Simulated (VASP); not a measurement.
# Settings for ZnSe: band structure

ZnSe, F-43m (no. 216), 2 atoms in the cell. TPSS; PAW potentials Se, Zn (PBE set). VASP 6.6.1.

Wanted: band energies at the path's corners within 0.1 eV; smallest gap over path and mesh within 0.05 eV.

What the run is for: bands; Route: KPOINTS_OPT.

Caution: the series after EDIFF ran at its loose choice, so their scatter is partly unfinished convergence.

Band energies at the path's corners: the two highest filled and two next bands alone, counted from the valence top.

POSCAR:
```
ZnSe
1.0
    0.0000000000      2.8338000000      2.8338000000
    2.8338000000      0.0000000000      2.8338000000
    2.8338000000      2.8338000000      0.0000000000
Se Zn
1 1
Direct
    0.7500000000      0.7500000000      0.7500000000
    0.0000000000      0.0000000000      0.0000000000
```

The series start from Plane-wave cutoff (eV): 320; k-point mesh: 6 × 6 × 6; Electronic threshold (eV): 1e-6; Precision mode (PREC): Accurate; Bands in all (NBANDS): 21; Aspherical gradient terms in the spheres (LASPH): yes. Each series keeps the choices made before it, and each single choice may use up half of a tolerance.

## Plane-wave cutoff (eV)

| Plane-wave cutoff (eV) | Band energies at the path's corners, largest deviation (eV) | Smallest gap over path and mesh (eV) |
|---|---|---|
| 220 | 0.04 | 1.502 |
| 280 | 0.03 | 1.478 |
| 320 | 0.02 | 1.481 |
| 360 | 0.01 | 1.485 |
| 440 | 0.01 | 1.489 |
| 550 (reference) | 0.00 | 1.494 |

Chosen: 220, the loosest value from which every tighter one stays within half of the tolerance.

## k-point mesh

| k-point mesh | Band energies at the path's corners, largest deviation (eV) | Smallest gap over path and mesh (eV) |
|---|---|---|
| 2 × 2 × 2 | 0.23 | 1.478 |
| 3 × 3 × 3 | 0.07 | 1.493 |
| 4 × 4 × 4 | 0.02 | 1.499 |
| 5 × 5 × 5 | 0.01 | 1.502 |
| 6 × 6 × 6 | 0.00 | 1.502 |
| 7 × 7 × 7 | 0.01 | 1.501 |
| 9 × 9 × 9 (reference) | 0.00 | 1.503 |

Chosen: 4 × 4 × 4.

## Electronic threshold (eV)

| Electronic threshold (eV) | Band energies at the path's corners, largest deviation (eV) | Smallest gap over path and mesh (eV) | Time (s) |
|---|---|---|---|
| 0.001 | 0.01 | 1.492 | 34 |
| 0.0001 | 0.00 | 1.498 | 40 |
| 1e-5 | 0.00 | 1.498 | 37 |
| 1e-6 | 0.00 | 1.499 | 46 |
| 1e-7 (reference) | 0.00 | 1.499 | 50 |

Chosen: 0.001.

## Precision mode (PREC)

| Precision mode (PREC) | Band energies at the path's corners, largest deviation (eV) | Smallest gap over path and mesh (eV) | Time (s) |
|---|---|---|---|
| SingleN | 0.04 | 1.516 | 24 |
| Normal | 0.01 | 1.485 | 16 |
| Accurate (reference) | 0.00 | 1.492 | 34 |

Chosen: SingleN.

The chosen value ran slower here than the next tighter one.

## Bands in all (NBANDS)

| Bands in all (NBANDS) | Band energies at the path's corners, largest deviation (eV) | Smallest gap over path and mesh (eV) | Time (s) |
|---|---|---|---|
| 11 | 0.01 | 1.522 | 12 |
| 12 | 0.00 | 1.528 | 17 |
| 13 | 0.05 | 1.531 | 19 |
| 15 | 0.01 | 1.507 | 18 |
| 21 | 0.02 | 1.516 | 24 |
| 31 (reference) | 0.00 | 1.526 | 22 |

Chosen: 15.

All of these runs have EDIFF = 0.001, as chosen above, so part of the differences may be unfinished self-consistency or another electronic state.

## Aspherical gradient terms in the spheres (LASPH)

| Aspherical gradient terms in the spheres (LASPH) | Band energies at the path's corners, largest deviation (eV) | Smallest gap over path and mesh (eV) | Time (s) |
|---|---|---|---|
| yes | 0.00 | 1.507 | 18 |
| no | 0.02 | 1.527 | 5.2 |

Chosen: no, the fastest of those that stay within half of the tolerance.

## All choices together

| Input | Band energies at the path's corners, largest deviation (eV) | Smallest gap over path and mesh (eV) |
|---|---|---|
| the program's defaults (naive) | 0.05 | 1.455 |
| chosen settings | 0.07 | 1.527 |
| reference settings throughout | 0.00 | 1.494 |

The tolerance is met.

## The input

INCAR:
```
METAGGA = TPSS
ISMEAR = 0
SIGMA = 0.03
LWAVE = F
LCHARG = F
NBANDS = 15
PREC = SingleN
LASPH = F
LREAL = F
ALGO = Normal
EDIFF = 0.001
NELM = 120
GGA_COMPAT = F
ENCUT = 220
EFERMI = MIDGAP
LMIXTAU = T
```

KPOINTS:
```
Automatic mesh
0
Gamma
  4 4 4
  0 0 0
```

KPOINTS_OPT:
```
path GXWKGLUWLK,UX
5
line-mode
reciprocal
 0.0000000000  0.0000000000  0.0000000000  G
 0.5000000000  0.0000000000  0.5000000000  X

 0.5000000000  0.0000000000  0.5000000000  X
 0.5000000000  0.2500000000  0.7500000000  W

 0.5000000000  0.2500000000  0.7500000000  W
 0.3750000000  0.3750000000  0.7500000000  K

 0.3750000000  0.3750000000  0.7500000000  K
 0.0000000000  0.0000000000  0.0000000000  G

 0.0000000000  0.0000000000  0.0000000000  G
 0.5000000000  0.5000000000  0.5000000000  L

 0.5000000000  0.5000000000  0.5000000000  L
 0.6250000000  0.2500000000  0.6250000000  U

 0.6250000000  0.2500000000  0.6250000000  U
 0.5000000000  0.2500000000  0.7500000000  W

 0.5000000000  0.2500000000  0.7500000000  W
 0.5000000000  0.5000000000  0.5000000000  L

 0.5000000000  0.5000000000  0.5000000000  L
 0.3750000000  0.3750000000  0.7500000000  K

 0.6250000000  0.2500000000  0.6250000000  U
 0.5000000000  0.0000000000  0.5000000000  X
```

Commands:
```
cat potpaw_PBE.64/Se/POTCAR potpaw_PBE.64/Zn/POTCAR > POTCAR
mpirun -np 1 vasp_std > vasp.out
```

The naive input happens to agree within the tolerance here, in 16 s.

Limits: TPSS gaps are mostly well below measured ones; 5 points a segment give these numbers, but are too few to draw the bands.

The chosen input took VASP 6.6.1 5.2 s on 1 core (Intel Xeon Platinum 8488C (Sapphire Rapids)), a shared host.

## An input that fails: too few bands

VASP's message: The number of bands is not sufficient to hold all electrons. I am sorry, but this calculation does not make sense. If you want to calculate only selected states, you need to set either EFERMI or EREF. EREF specifies around which energy states are supposed to be calculated. I found NBANDS = 8, NELECT = ….

Changes against the starting input:
```
- NBANDS = 21
- NELM = 120
+ NBANDS = 8
+ NELM = 69
```
